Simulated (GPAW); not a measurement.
Crystal: NbW.

```
Nb W
1.0
     0.00000    2.67328    2.67328
     2.67328    0.00000    2.67328
     2.67328    2.67328    0.00000
Nb W
1 1
Direct
  0.00000 0.00000 0.00000
  0.50000 0.50000 0.50000
```

The cell was built by a generator and needn't be a form met in nature.

- Program: GPAW 26.7.0
- Task: relaxation of cell and atoms
- Functional: TPSS
- Potentials or basis: GPAW PAW data sets (gpaw-data 1.2.1)
- Cutoff: 600 eV
- Basis: pw
- k mesh: 6 × 6 × 6
- Occupations: fermi-dirac, width 0.05 eV
- Spin: no spin polarisation

At the start: pressure -2.7 GPa; volume 19.10 Å³/atom.

Task: Where does the relaxation end?

Result: Over 3 steps the energy falls by 2.9 meV/atom and the volume is 18.79 Å³/atom (-1.6 %); space group Fm-3m (No. 225, to 0.05 Å).

Step by step:
| step | energy change (eV) | largest force (eV/Å) | pressure (GPa) | volume (Å³) |
| --- | --- | --- | --- | --- |
| 1 | 0.0000 | 0.0000 | -2.67 | 38.21 |
| 2 | -0.0036 | 0.0000 | -1.58 | 37.95 |
| 3 | -0.0058 | 0.0000 | 0.03 | 37.58 |

Final structure:
```
CELL_PARAMETERS angstrom
0.00000 2.65854 2.65854
2.65854 0.00000 2.65854
2.65854 2.65854 0.00000
ATOMIC_POSITIONS crystal
Nb 0.00000 0.00000 0.00000
W 0.50000 0.50000 0.50000
```

Caveat: the real-space grid changes only in steps as the cell moves; the PAW data sets were made with another functional, which shifts forces and pressure a little.

The TPSS cell relaxation behind this (2 atoms in its input) took 2.8 min of wall time on one thread of Arm Neoverse V2. The host was shared, so the time is rough.
